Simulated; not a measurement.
# Structure optimisation: titanium, omega (AlB2-type)

Computed with DFT, r2SCAN, plane waves (500 eV) with PAW, scalar-relativistic. (PAW data from PBE, frozen cores regenerated.)

k-point mesh 8×8×11, Fermi-Dirac smearing 0.05 eV, starting moments 1.00 ×3 μB. Cell and atoms relax.

Starting structure:

```
Ti
1.0
     4.63830    0.00000    0.00000
    -2.31915    4.01689    0.00000
     0.00000    0.00000    2.84328
Ti
3
Cartesian
  0.0000 0.0000 0.0000
  0.0000 2.6779 1.4216
  2.3191 1.3390 1.4216
```

The pressure at the start is -3.2 GPa. By how much does the volume change?

From 17.66 to 17.15 Å³ per atom, -2.9 %. The final cell has a = 4.605 Å, c = 2.801 Å (c/a = 0.608).

How much energy does the relaxation gain?

5.8 meV per atom.

Which magnetic state does it end in?

ferrimagnetic, largest moment 0.47 μB in the atomic sphere; moments -0.47, 0.34 ×2 μB.

Timing: a run of the r2SCAN relaxation behind this (3 atoms in its input) took 72 s on 2 threads of Intel Xeon Platinum 8259CL (Skylake/Cascade Lake), with a peak memory of 0.64 GiB. The host was shared with other jobs. The program was a development build.
